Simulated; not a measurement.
## A plane-wave run on Si3Bi

The input, for the program (plane waves, PAW):

```yaml
crystal:
  lattice:
    - [2.987667, 5.174786, 0.0]
    - [-2.987667, 5.174786, 0.0]
    - [0.0, -3.449857, 5.490375]
  atoms:
    - { symbol: Bi, position: [0.1667, 0.1667, 0.5001] }
    - { symbol: Bi, position: [0.8333, 0.8333, 0.4999] }
    - { symbol: Si, position: [0.422, 0.0785, 0.2415] }
    - { symbol: Si, position: [0.741, 0.422, 0.2415] }
    - { symbol: Si, position: [0.0785, 0.741, 0.2415] }
    - { symbol: Si, position: [0.578, 0.9215, 0.7585] }
    - { symbol: Si, position: [0.259, 0.578, 0.7585] }
    - { symbol: Si, position: [0.9215, 0.259, 0.7585] }
  symmetry: { tolerance: 0.0003 }
kpoints:
  mp_grid: { grid: [6, 6, 6], shift: [0, 0, 0] }
  band_path:
    path:
      - [0.0, 0.0, 0.0]
      - [0.0, 0.0, -0.5]
      - [0.26753007, -0.26753007, -0.5]
      - [0.46493986, -0.26753007, -0.23246993]
      - [0.0, -0.5, 0.0]
      - [0.0, 0.0, 0.0]
      - [0.36623496, -0.36623496, 0.0]
      - [0.36623496, -0.26753007, -0.36623496]
      - [0.5, 0.0, -0.5]
      - [0.0, 0.0, 0.0]
    npoints: 6
magnetization:
  spin_polarized: false
scf:
  occupations: { method: gaussian, width: 0.028 }
  lower_state_search: "off"
  max_iter: 200
hamiltonian:
  pseudopotentials: { kind: paw }
  xc: pbesol
basis:
  ecutwfc: 420
  fft_grid_basis: typed
output:
  forces: true
  stress: true
  eigenvalues: true
  bader: true
  populations: true
  elf: true
  write_potential: true
  volumetric_format: npy
  dos:
    e_range: [-12, 8]
    de: 0.05
    projected: { site_lists: { Bi: [Bi], Si: [Si] } }
checkpoint:
  read: saved_state
```

The saved state is an earlier solution for the same cell, perhaps on another mesh. 

Parts of the output:

```
Warning: crystal.lattice misses the space group found at crystal.symmetry.tolerance 3.0e-4 in a digit that the deck types, which is why this is a warning: making the lattice exact moves one of its numbers by a whole unit of that number's last typed decimal, or more. The operation that it misses by the most changes a squared length by the fraction 1.69e-6.
Pseudopotentials: kind: paw
Pseudopotential: Bi, paw, valence charge 15, recommended cutoff 420 eV (normal), Bi.paw
Pseudopotential: Si, paw, valence charge 4, recommended cutoff 420 eV (normal), Si.paw
Functional definition: PBEsol
  exchange = pbesol_x
  correlation = pbesol_c
Crystal: 8 atoms, lattice volume = 169.768 Å³
Basis set: ecut = 420 eV, 3301 PW (Γ), exchange–correlation on 80×80×90 points (8 copies of the dense FFT grid, shifted against one another)
Bands: 35, of which v1, the nominal top of the filled ones, is band 27 counted from 1 (26 counted from 0)
Symmetry: 6 space group operations
Space group: R-3 (ITA 148), of the structure as read, at distance tolerance 1.7e-3 Å
k-points: 40 of 216
Initial density: read from a saved state, or passed on in memory by an earlier SCF of this step, an earlier step, the calling program or the single point that the run made first
Functional: x = pbesol(κ = 0.804, μ = 0.1235), c = pbesol(β = 0.046)
Free energy (F): -28198.1384 eV
Harris-Foulkes:  -28198.1384 eV  (|F-HF|=1.46e-8)
Internal energy: -28198.1366 eV  (E = F + TS)
E sigma→0 (E₀):  -28198.1375 eV
Entropy (-TS):   -0.0018 eV (-0.226 meV/atom)
Fermi energy:    9.1816 eV
--- Forces (eV/Å), atoms counted from 1 ---
  atom   1  Bi     0.0000     0.0000    -1.4293
  atom   2  Bi     0.0000     0.0000     1.4293
  atom   3  Si    -2.1126     2.5501    -4.3721
  atom   4  Si    -1.1522    -3.1046    -4.3721
  atom   5  Si     3.2647     0.5545    -4.3721
  atom   6  Si     2.1126    -2.5501     4.3721
  atom   7  Si     1.1522     3.1046     4.3721
  atom   8  Si    -3.2647    -0.5545     4.3721
--- Stress (GPa, compression-positive) ---
       25.3431       0.0000       0.0000
        0.0000      25.3431       0.0000
        0.0000       0.0000      19.7332
  P = ⅓ Tr σ = 23.4732 GPa (234.732 kbar)
--- Löwdin populations: 8 sites ---
  site symbol       q [e]
     0     Bi     14.5361
     1     Bi     14.5361
     2     Si      4.0594
     3     Si      4.0594
     4     Si      4.0594
     5     Si      4.0594
     6     Si      4.0594
     7     Si      4.0594
  spilling = 0.0106 (of n_electrons = 54.0000)
--- Bader charges: 8 sites ---
  site symbol  charge [e]  shift [e]
     0     Bi     -0.4931     0.0025
     1     Bi     -0.4930     0.0025
     2     Si      0.1643     0.0008
     3     Si      0.1643     0.0008
     4     Si      0.1643     0.0008
     5     Si      0.1644     0.0008
     6     Si      0.1644     0.0008
     7     Si      0.1644     0.0008
```

Origin: a known structure type with other elements, at an estimated volume, so it need not be a known compound. Caveats: atoms or cell far from equilibrium.

The run behind this (8 atoms in its input) took 1.7 min (wall time) on one thread (processor not recorded). The program was a development build.
